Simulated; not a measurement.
Theory: DFT PBE, scalar-relativistic, plane waves, PAW. All cells share a 420 eV cutoff and Γ-centred k meshes spaced at most about 0.3 Å⁻¹ (about 0.25 or finer for metals, 2π included). Collinear spin in cells that started with moments and kept them past the coarse steps, no spin elsewhere.

These are static total energies at zero pressure. All come from trial cells, and lower structures may exist.

**Question.** Which of these relaxed structures of TiRh3 is the lowest in energy?
A.

```cif
data_structure
_symmetry_space_group_name_H-M 'P-6m2'
_symmetry_Int_Tables_number 187
_cell_length_a 2.7978
_cell_length_b 2.7978
_cell_length_c 8.5894
_cell_angle_alpha 90.000
_cell_angle_beta 90.000
_cell_angle_gamma 120.000
_cell_volume 58.23
loop_
_atom_site_label
_atom_site_type_symbol
_atom_site_symmetry_multiplicity
_atom_site_Wyckoff_symbol
_atom_site_fract_x
_atom_site_fract_y
_atom_site_fract_z
_atom_site_occupancy
Ti1 Ti 1 a 0.00000 0.00000 0.00000 1
Rh1 Rh 1 b 0.00000 0.00000 0.50000 1
Rh2 Rh 2 i 0.66667 0.33333 0.24239 1
```

B.

```cif
data_structure
_symmetry_space_group_name_H-M 'Pm-3n'
_symmetry_Int_Tables_number 223
_cell_length_a 4.9162
_cell_length_b 4.9162
_cell_length_c 4.9162
_cell_angle_alpha 90.000
_cell_angle_beta 90.000
_cell_angle_gamma 90.000
_cell_volume 118.82
loop_
_atom_site_label
_atom_site_type_symbol
_atom_site_symmetry_multiplicity
_atom_site_Wyckoff_symbol
_atom_site_fract_x
_atom_site_fract_y
_atom_site_fract_z
_atom_site_occupancy
Ti1 Ti 2 a 0.00000 0.00000 0.00000 1
Rh1 Rh 6 d 0.25000 0.50000 0.00000 1
```

C.

```cif
data_structure
_symmetry_space_group_name_H-M 'Pm-3m'
_symmetry_Int_Tables_number 221
_cell_length_a 3.8482
_cell_length_b 3.8482
_cell_length_c 3.8482
_cell_angle_alpha 90.000
_cell_angle_beta 90.000
_cell_angle_gamma 90.000
_cell_volume 56.99
loop_
_atom_site_label
_atom_site_type_symbol
_atom_site_symmetry_multiplicity
_atom_site_Wyckoff_symbol
_atom_site_fract_x
_atom_site_fract_y
_atom_site_fract_z
_atom_site_occupancy
Ti1 Ti 1 a 0.00000 0.00000 0.00000 1
Rh1 Rh 3 c 0.50000 0.50000 0.00000 1
```

**Answer.** C. It has the Cu3Au (L1_2) type, space group Pm-3m (No. 221); the next, B, with the A15 type, space group Pm-3n (No. 223), lies 0.37 eV/atom higher. Counting all near atoms (those within 1.25 times the shortest distance at each site; a plus sign parts nearer from farther groups), the lowest has Ti 12, Rh 12 and the next has Ti 12, Rh 2+12.

The k mesh leaves some 4 meV/atom of noise in the energy of each metallic cell. Cells relaxed within their symmetry can be saddle points. The part of the Crystallography Open Database at hand lists TiRh3 in space group No. 221; sharing a group (Pm-3m) doesn't make a cell the listed structure. Some candidate types were left out of the draw beforehand, so a known form may be missing.

Timing: 3 of the runs behind this (PBE cell relaxation; inputs of 4 to 8 atoms) took 46 s to 12 min of wall time each, on one thread of Intel Xeon at 2.5 GHz (Skylake/Cascade Lake). Launch command: `dft run input.yaml --threads 1 --pin off --max-ram 2560MiB --backend cpu --events-out ev --progress --plain --runs-dir out`. The hosts were shared, so the times are rough. The program was a development build.
